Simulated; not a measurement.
**Two states of GdCo$_{3}$B$_{2}$**

```yaml
crystal:
  lattice:
    - [2.52912, 4.40273, 0.00809]
    - [-2.52649, 4.40121, -0.02178]
    - [0.01783, -0.00472, 3.01101]
  atoms:
    - { symbol: Co, position: [0.51005, 0.48889, 0.53197] }
    - { symbol: Co, position: [0.48241, 0.01451, 0.49364] }
    - { symbol: Co, position: [0.99289, 0.50618, 0.48606] }
    - { symbol: Gd, position: [0.99631, 0.01663, 0.02162] }
    - { symbol: B, position: [0.34743, 0.35051, 0.96962] }
    - { symbol: B, position: [0.68827, 0.66255, 0.02574] }
```

The numbers come from plane-wave PAW DFT: PBE, 420 eV, 4×4×6 (shifted by 0.5, 0, 0.5 steps) k points, fermi-dirac occupations (width 0.0763 eV). Nothing was relaxed.

State A: no moments (no spin polarisation). State B: Gd4 up (collinear spin).

Question: Which state is lower, and how do they differ?

Answer: State B is lower by 1244.8 meV an atom at zero smearing; in free energy at this smearing B lies -1202.1 meV an atom from A.

| state | free energy (meV/atom) | largest moment in a small sphere (μB) | net moment (μB/cell) | gap on mesh (eV) | pressure (GPa) | largest force (eV/Å) |
| --- | --- | --- | --- | --- | --- | --- |
| A | 1202.1 | 0.00 | 0.00 | metal | -3.9 | 2.00 |
| B | 0.0 | 6.92 | 6.87 | metal | -0.3 | 1.98 |

Origin: a strained cell with displaced atoms, so it need not be a known compound. Caveats: the k mesh is coarse if the cell is a metal; atoms or cell far from equilibrium; f shells without a U or exact exchange are poorly placed; open f shell without moments.

Of two timed runs behind this (inputs of 6 atoms), the shorter needed 98 s of wall time and the longer 2.1 min, on one thread (processor not recorded). The program was a development build.
